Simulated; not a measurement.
Theory: DFT PBE, scalar-relativistic, plane waves, PAW. Each cell gets a short relaxation within its symmetry: 420 eV, a coarse mesh through Γ, smearing of 0.2 eV, at most 16 steps to 0.08 eV/Å and 0.8 GPa. No spin polarisation. Energies are free energies per atom, good to about 0.1 eV/atom between metallic cells, end volumes are rough, and groups of ends are read at 0.1 Å.

Two trial cells of Sb₃Se₂, not yet relaxed:

A.

Space group C2/m (No. 12). a = 7.066 Å, b = 4.082 Å, c = 10.124 Å, α = 90.00°, β = 90.17°, γ = 90.00°
```tsv
atom	site	symmetry	x	y	z
Sb	2c	2/m	0.0000	0.0000	0.5000
Sb	4i	m	0.6682	0.0000	0.8237
Se	4i	m	0.6668	0.0000	0.3104
```

B.

Space group Cmce (No. 64). a = 5.643 Å, b = 12.036 Å, c = 9.072 Å, α = 90.00°, β = 90.00°, γ = 90.00°
```csv
atom,site,symmetry,x,y,z
Sb,8e,.2.,0.7500,0.4120,0.7500
Sb,4a,2/m..,0.5000,0.0000,0.5000
Se,8f,m..,0.5000,0.1540,0.9070
```

Question: Which is lower as given, and which after relaxing?

Answer: As given, A is lower by 0.27 eV/atom. Relaxed, A is lower by 0.24 eV/atom, so the order holds. A goes from C2/m at 29.2 Å³/atom to P-3m1 at 29.1 Å³/atom and gains 0.46 eV/atom. B goes from Cmce at 30.8 Å³/atom to Cmce at 30.3 Å³/atom and gains 0.49 eV/atom. The closest pair in A goes from Sb–Se at 2.72 Å to Sb–Se at 2.89 Å. The closest pair in B goes from Sb–Sb at 2.82 Å to Sb–Se at 2.78 Å. At the end: counting Se atoms around Sb (those within 1.25 times the shortest such distance or 1.15 times the sum of covalent radii, 1.27 where that leaves under three; a plus sign parts nearer from farther groups; the shortest distance is added where it exceeds 1.18 times the sum of covalent radii; a slash parts the counts of unlike sites), A has Sb 3+1 from 3.4 Å/6 and B has Sb 2. A and B both hold Sb–Sb nets.

Weakly bound directions are ill-defined at this level, which has no dispersion term (Cmce), and this can change margins and order among such cells. Spin–orbit coupling, which can matter for Sb, is left out.

Of two of the runs behind this (PBE cell relaxation; inputs of 5 to 10 atoms), the shorter took 43 s of wall time and the longer 1.8 min, on one thread of Intel Xeon 6975P-C (Granite Rapids). Launch command: `dft run input.yaml --threads 1 --pin off --max-ram 2560MiB --backend cpu --events-out ev --progress --plain --runs-dir out`. The hosts were shared, so the times are rough. The program was a development build.
